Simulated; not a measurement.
## Equation of state of potassium, simple cubic

Theory: DFT, LDA (PW92), plane waves (420 eV) with PAW, scalar-relativistic. The PAW files were generated under PBE, with cores re-solved for the functional.

The cell is scaled uniformly from the relaxed one, with fractional coordinates and shape fixed. Energies are extrapolated to zero smearing, pressures are those at the given smearing. Magnetic state: spin not included.

```
V (Å³/atom)  E − E₀ (meV/atom)  P (GPa)
     60.774               12.7     0.56
     63.537                5.2     0.33
     66.299                1.1     0.15
     69.062                0.0     0.00
     71.824                1.3    -0.13
     74.587                4.5    -0.23
     77.349                9.4    -0.32
```

Question: Fit a third-order Birch-Murnaghan equation.

Answer: V₀ = 68.90 Å³/atom, B₀ = 3.5 GPa, B₀′ = 3.8.

Cost: 7 timed runs behind this took 1.1 to 1.8 s of wall time each (median 1.2 s), on 2 threads (processor not recorded). The program was a development build.
